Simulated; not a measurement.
KLaSe2 (NaFeO2-type structure)

Method: PBEsol, scalar-relativistic; no spin polarisation; PAW, 420 eV, 8×8×8 k-mesh, Gaussian smearing of 0.05 eV; PAW files: the program's generated set soft_2.

```
K La Se
1.0
     2.19272    1.26597    7.51780
    -2.19272    1.26597    7.51780
     0.00000   -2.53193    7.51780
K La Se
1 1 2
Direct
  0.50000 0.50000 0.50000
  0.00000 0.00000 0.00000
  0.26226 0.26226 0.26226
  0.73774 0.73774 0.73774
```

The structure was built from a prototype; whether the compound forms in it isn't claimed.

Cell and atoms are those of this level's equilibrium.

The cell has space group R-3m (read at 0.01 Å). In it the stress is 0.01, 0.01, 0.01, 0.00, 0.00, 0.00 GPa and the largest force component 0.003 eV/Å. Each change below starts from this cell, without further relaxation. Stress is in GPa, positive in compression, in the order xx, yy, zz, yz, xz, xy; energies are counted from the cell above.

Question: One atom was moved along a Cartesian axis, and these forces appeared. Which atom, and about how far?
| atom | Fx (eV/Å) | Fy | Fz |
| --- | --- | --- | --- |
| K1 | 0.000 | 0.000 | 0.005 |
| La2 | 0.000 | 0.000 | 0.066 |
| Se3 | 0.000 | 0.000 | -0.093 |
| Se4 | 0.000 | 0.000 | 0.022 |

Answer: Atom 3 (Se) is moved by 0.02 Å along z; the energy changes by 0.9 meV per cell.

Question: What stress follows from an engineering strain of 1 % in xx, atoms carried along?

Answer: -0.80, -0.26, -0.29, -0.12, 0.00, 0.00 GPa; the energy changes by 3.1 meV per cell.
| atom | Fx (eV/Å) | Fy | Fz |
| --- | --- | --- | --- |
| K1 | 0.000 | 0.000 | 0.000 |
| La2 | 0.000 | 0.000 | 0.000 |
| Se3 | 0.000 | 0.020 | 0.050 |
| Se4 | 0.000 | -0.020 | -0.050 |
The change of the stress over the strain gives a clamped-atom stiffness of about 81 GPa for this component, a secant value that lies under the elastic constant in tension and over it in compression, by several per cent for each per cent of strain.
In a harmonic crystal the energy would rise by V(½Cε² − σ₀ε), with σ₀ the stress of the unstrained cell, = 3.1 meV, which matches.

No spin–orbit coupling, a notable omission for heavy elements.

Cost: 3 timed runs behind this (PBEsol single point; inputs of 4 atoms) took 14 to 26 s of wall time each, on 4 threads (processor not recorded). The program was a development build.
